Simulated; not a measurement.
All numbers below come from an electronic-structure code, DFT PBE, scalar-relativistic, plane waves, PAW. All cells share a 420 eV cutoff and Γ-centred k meshes spaced at most about 0.3 Å⁻¹ (2π included). No spin polarisation.

Each guess is relaxed in cell and atoms at zero pressure, on a coarse mesh first where it starts far from rest and then on a converged one. The steps can't lower the symmetry of the start, but it can rise. Energies are static (0 K, no zero-point motion).

Two unrelaxed guesses for MgCd2S3:

A.

```xyz
6
Lattice="4.0005 0.0000 0.0000 -2.0003 3.4646 0.0000 0.0000 0.0000 9.7993" Properties=species:S:1:pos:R:3 pbc="T T T"
Mg    2.0003    1.1548    3.2664
Cd    0.0000    0.0000    0.0000
Cd    0.0000    2.3097    6.5329
S     0.0000    2.3097    8.9827
S     2.0003    1.1548    5.7162
S     0.0000    0.0000    2.4498
```

B.

```xyz
6
Lattice="-2.0003 2.0003 8.4864 2.0003 -2.0003 8.4864 2.0003 2.0003 -8.4864" Properties=species:S:1:pos:R:3 pbc="T T T"
Mg    0.0000    0.0000    0.0000
Cd    0.0000    0.0000   11.3153
Cd    0.0000    0.0000    5.6576
S     0.0000    0.0000   14.1440
S     0.0000    0.0000    8.4864
S     0.0000    0.0000    2.8289
```

Question: Where do they end, and which end is lower?

Answer: A ends lower, by 101 meV/atom. A: P3m1 at 22.6 Å³/atom → P3m1 at 25.0 Å³/atom; B: I4/mmm at 22.6 Å³/atom → I4/mmm at 19.9 Å³/atom. Counting S atoms around Cd and Mg (those within 1.25 times the shortest such distance or 1.15 times the sum of covalent radii, 1.27 where that leaves under three), the end of A has Mg 4, Cd 4 and the end of B has Mg 6, Cd 6. End of A. Conventional cell: a = 4.139 Å, c = 10.121 Å. Mg is surrounded by 4 S at 2.46–2.50 Å; around Cd on its first site lie 4 S at 2.55–2.57 Å; S on its first site is surrounded by 4 Cd at 2.55–2.56 Å; 3 more sites not described. End of B. Conventional cell: a = 3.831 Å, c = 16.277 Å. Around Mg lie 6 S at 2.66–2.71 Å; Cd is surrounded by 6 S at 2.71–2.77 Å; S on a site of symmetry 4/mmm is surrounded by 2 Cd at 2.71 Å and 4 Mg at 2.71 Å; 1 more site not described.

Cells without such a test can be saddle points. Shaken at random and relaxed again, the end of A came back. Neither end is the lowest form computed: that has Mg and Cd ordered on wurtzite sites, space group Cmc2_1 (No. 36) and lies 7 meV/atom below the better end. Some structure types and database cells were kept out of the candidates from the start, so a known form may be missing.
